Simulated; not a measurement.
This run works on a generated trial structure, not on a known crystal.

Input and command of a plane-wave DFT calculation:

```yaml
crystal:
  lattice:
    - [6.18823681, 0.0, 0.0]
    - [-3.0941184, 5.35917028, 0.0]
    - [0.0, 0.0, 3.03619697]
  atoms:
    - { symbol: Ti, position: [0.0, 0.5, 0.5], spin: -1.0 }
    - { symbol: Ti, position: [0.5, 0.0, 0.5], spin: 1.0 }
    - { symbol: Ti, position: [0.5, 0.5, 0.5], spin: 1.0 }
    - { symbol: Ta, position: [0.0, 0.0, 0.5] }
    - { symbol: "N", position: [0.83333333, 0.66666667, 0.0] }
    - { symbol: "N", position: [0.83333333, 0.16666667, 0.0] }
    - { symbol: "N", position: [0.33333333, 0.66666667, 0.0] }
    - { symbol: "N", position: [0.33333333, 0.16666667, 0.0] }
basis:
  ecutwfc: 420
kpoints:
  mp_grid: { grid: [3, 3, 6] }
hamiltonian:
  xc: pbe
scf:
  occupations: { method: gaussian, width: 0.1 }
  lower_state_search: "off"
output:
  forces: true
  stress: true
  eigenvalues: true
  populations: true
magnetization:
  spin_polarized: true
relax:
  adjacent_minimum: "off"
  f_tol: 0.04
  max_steps: 70
  cell: { stress_tol: 0.4 }
```

```bash
dft run input.yaml --threads 1 --pin off --max-ram 2560MiB --backend cpu --events-out ev --progress --plain --runs-dir out
```

Processor: Intel(R) Xeon(R) 6975P-C (Granite Rapids), 1 thread, on a host shared with other jobs.

Task: How long does it run, and how much memory does it take?

Result: About 98 s, peak memory 0.49 GiB. It solves 44 bands at 16 k points (after reduction by symmetry) with about 1605 plane waves (on the last cell), in 98 SCF iterations over 8 ionic steps.
